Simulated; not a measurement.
Two states of TiClO

```xyz
12
Lattice="3.8404 -0.0117 0.0822 -0.0209 6.7597 0.1029 0.1746 0.1232 8.1001" Properties=species:S:1:pos:R:3 pbc="T T T"
O     3.0955    2.5695    7.7056
O     3.0492    6.0028    7.7772
O     1.1475    0.7743    0.3404
O     0.8719    4.3319    0.4318
Cl    1.0413    0.8983    5.5494
Cl    1.0872    4.3544    5.3892
Cl    2.9670    2.4506    2.9940
Cl    2.7615    6.0680    2.8511
Ti    1.1373    2.7118    7.1590
Ti    1.1503    6.0109    7.3073
Ti    2.9449    0.8756    0.9598
Ti    2.7947    4.1902    0.9440
```

Level: PBE, with U_eff = 5.12 eV on Ti d (all-electron-ortho-atomic projectors); 420 eV; 5×3×3 Γ-centred mesh; cold occupations (width 0.198 eV); the program, fixed geometry.

State A: Ti9 up, Ti10 down, Ti11 up, Ti12 down (collinear spin). State B: Ti9 up, Ti10 up, Ti11 up, Ti12 down (collinear spin).

Task: Compare the two self-consistent states.

Result: State A is lower by 1.2 meV an atom at zero smearing.

| state | free energy (meV/atom) | largest moment in a small sphere (μB) | net moment (μB/cell) | gap on mesh (eV) | pressure (GPa) | largest force (eV/Å) |
| --- | --- | --- | --- | --- | --- | --- |
| A | 0.0 | 0.71 | 0.00 | 2.41 | 5.9 | 2.43 |
| B | 1.2 | 0.70 | 2.00 | 2.37 | 5.9 | 2.42 |

Origin: a strained cell with displaced atoms, so it need not be a known compound. Caveats: an odd or shifted mesh can miss the band edges, so this level's true gap may be smaller; atoms or cell far from equilibrium; wide smearing.

Timing: of two timed runs behind this (inputs of 12 atoms), the shorter took 96 s of wall time and the longer 97 s, on 2 threads (processor not recorded). The program was a development build.
